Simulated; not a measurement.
**ZrSiBi, a slab in vacuum**

```
Si Bi Zr
1.0
     3.86075    0.00000    0.00000
    -0.31863   -9.51275    0.00000
     0.00000    0.00000   13.39350
Si Bi Zr
2 2 2
Direct
  0.97349 0.05507 0.09948
  0.44345 0.14755 0.23856
  0.93749 0.46117 0.12443
  0.50222 0.74321 0.21918
  0.91624 0.74069 0.05403
  0.57933 0.27891 0.02349
```

The numbers come from plane-wave PAW DFT: PBE, no spin polarisation, 420 eV, 5×2×1 (shifted by 0.5, 0.5, 0 steps) k points, fermi-dirac occupations (width 0.1 eV). Nothing was relaxed.

Contacts: Bi–Zr at 2.57 Å: least valence density 0.56 e/Å³ and ELF 0.39 there. These are pseudo-fields; inside the PAW spheres they differ from the all-electron ones.
Formation energy: 1.11 eV an atom against the elements' usual phases (free molecules for gases, crystals otherwise, with no correction for O₂ or N₂), so at this geometry it isn't bound against them. Relaxing would lower it.
At the Fermi level: It is a metal, with about 6.3 states/eV a cell as the mean within 0.25 eV of the Fermi level, mostly Zr d (58 %), Si p (17 %) and Bi p (12 %).
Forces: The largest is on Zr6: 3.68 eV/Å, components (-1.84, 3.19, 0.14). It makes 145° with the line to a nearest neighbour, Bi3 at 2.57 Å, pointing away from it.

Origin: a slab in vacuum, so it need not be a known compound. Caveats: the exchange-correlation potential is rough where the density is thin; the k mesh is coarse if the cell is a metal; atoms or cell far from equilibrium; stress is the mean over slab and vacuum.

Run time: the run behind this (6 atoms in its input) needed 13 s of wall time on 2 threads of Arm Neoverse N1. Launch command: `dft run input.yaml --threads 2 --pin off --max-ram 2560MiB --backend cpu --events-out ev --progress --plain --runs-dir out`. The host was shared with other jobs. The program was a development build.
